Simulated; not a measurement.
Computed with an electronic-structure code, DFT PBE, scalar-relativistic, plane waves, PAW. All cells share a 420 eV cutoff and Γ-centred k meshes spaced at most about 0.3 Å⁻¹ (about 0.25 or finer for metals, 2π included). No spin polarisation.

All energies are static (0 K, no zero-point motion).

Two relaxed structures of LiGeH3:

1.

```cif
data_structure
_symmetry_space_group_name_H-M 'Pm-3m'
_symmetry_Int_Tables_number 221
_cell_length_a 3.4940
_cell_length_b 3.4940
_cell_length_c 3.4940
_cell_angle_alpha 90.000
_cell_angle_beta 90.000
_cell_angle_gamma 90.000
_cell_volume 42.65
loop_
_atom_site_label
_atom_site_type_symbol
_atom_site_symmetry_multiplicity
_atom_site_Wyckoff_symbol
_atom_site_fract_x
_atom_site_fract_y
_atom_site_fract_z
_atom_site_occupancy
Li1 Li 1 b 0.50000 0.50000 0.50000 1
Ge1 Ge 1 a 0.00000 0.00000 0.00000 1
H1 H 3 c 0.50000 0.50000 0.00000 1
```

2.

```cif
data_structure
_symmetry_space_group_name_H-M 'P6_3/mmc'
_symmetry_Int_Tables_number 194
_cell_length_a 4.2605
_cell_length_b 4.2605
_cell_length_c 6.1430
_cell_angle_alpha 90.000
_cell_angle_beta 90.000
_cell_angle_gamma 120.000
_cell_volume 96.57
loop_
_atom_site_label
_atom_site_type_symbol
_atom_site_symmetry_multiplicity
_atom_site_Wyckoff_symbol
_atom_site_fract_x
_atom_site_fract_y
_atom_site_fract_z
_atom_site_occupancy
Li1 Li 2 d 0.33333 0.66667 0.75000 1
Ge1 Ge 2 a 0.00000 0.00000 0.00000 1
H1 H 6 h 0.83949 0.67898 0.75000 1
```

Question: Which form is favoured at zero pressure, and by what margin per atom?

Answer: Cell 2 is lower, by 138 meV/atom. Cell 1 has the cubic perovskite type, space group Pm-3m (No. 221), 8.5 Å³/atom and no gap on its mesh; cell 2 has space group P6_3/mmc (No. 194), 9.7 Å³/atom and no gap. Counting H atoms around Ge and Li (those within 1.25 times the shortest such distance or 1.15 times the sum of covalent radii; the shortest distance is added where it is long for a bond), cell 1 has Li 6, Ge 12 from 2.5 Å and cell 2 has Li 6, Ge 6. The lower one is the more open, so pressure narrows the difference. Even the lower one lies +0.26 eV/atom against the reference forms of the elements (uncorrected), so neither is stable at this level. In cell 1, Li is surrounded by 6 H at 1.75 Å; around Ge lie 12 H at 2.47 Å; around H lie 2 Li at 1.75 Å, 4 Ge at 2.47 Å and 8 H at 2.47 Å. In cell 2, around Li lie 6 H at 2.13 Å; around Ge lie 6 H at 1.94 Å; H is surrounded by 2 Ge at 1.94 Å, 2 H at 2.05 Å, 2 Li at 2.13 Å and 2 H at 2.21 Å. Both come from invented guesses. The lowest form computed isn't among them: it has space group P4mm (No. 99), 16.7 Å³/atom and lies 109 meV/atom below the best shown.

With hydrogen, zero-point motion can shift such differences by 10 meV/atom or more. Cells relaxed within their symmetry can be saddle points. Some types were kept out of the candidates beforehand, so the set may lack a known form.
